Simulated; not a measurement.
# CuO, a known structure type with other elements, at an estimated volume

```
CELL_PARAMETERS angstrom
4.30588 2.15294 2.15294
2.15294 4.30588 2.15294
2.15294 2.15294 4.30588
ATOMIC_POSITIONS crystal
Cu 0.00000 0.00000 0.00000
Cu 0.50000 0.50000 0.50000
O 0.25000 0.25000 0.25000
O 0.75000 0.75000 0.75000
```

Method: PBE, with U_eff = 2.23 eV on Cu d (all-electron-ortho-atomic projectors), collinear spin; PAW, plane waves to 420 eV, 7×7×7 Γ-centred mesh, fermi-dirac occupations (width 0.1 eV), atoms fixed.

No atom carries over 0.3 μB, and the net moment is 0.93 μB a cell; the state need not be the lowest.

(1) What does the stress say?

(2) Give the Bader charges.

(3) Metal or insulator?

(4) What do density and ELF say about some of the short contacts?

Origin: a known structure type with other elements, at an estimated volume, so it need not be a known compound. Caveats: the k mesh is coarse if the cell is a metal.

## Answers

(1) The pressure is -5.3 GPa (compression positive), so with the atoms held at these fractions the cell would first shrink.

(2) Bader charges in e: Cu +1.02, O -1.02. In the mean Cu gives up most and O takes most.

(3) It is a metal, with about 3.5 states/eV a cell as the mean within 0.25 eV of the Fermi level, mostly Cu d (49 %) and O p (48 %).

(4) Cu–O at 2.15 Å: least valence density 0.40 e/Å³ and ELF 0.15 there. Both are smooth PAW fields, read partly inside the augmentation spheres.

Run time: the run behind this (4 atoms in its input) took 42 s of wall time on one thread (processor not recorded). The program was a development build.
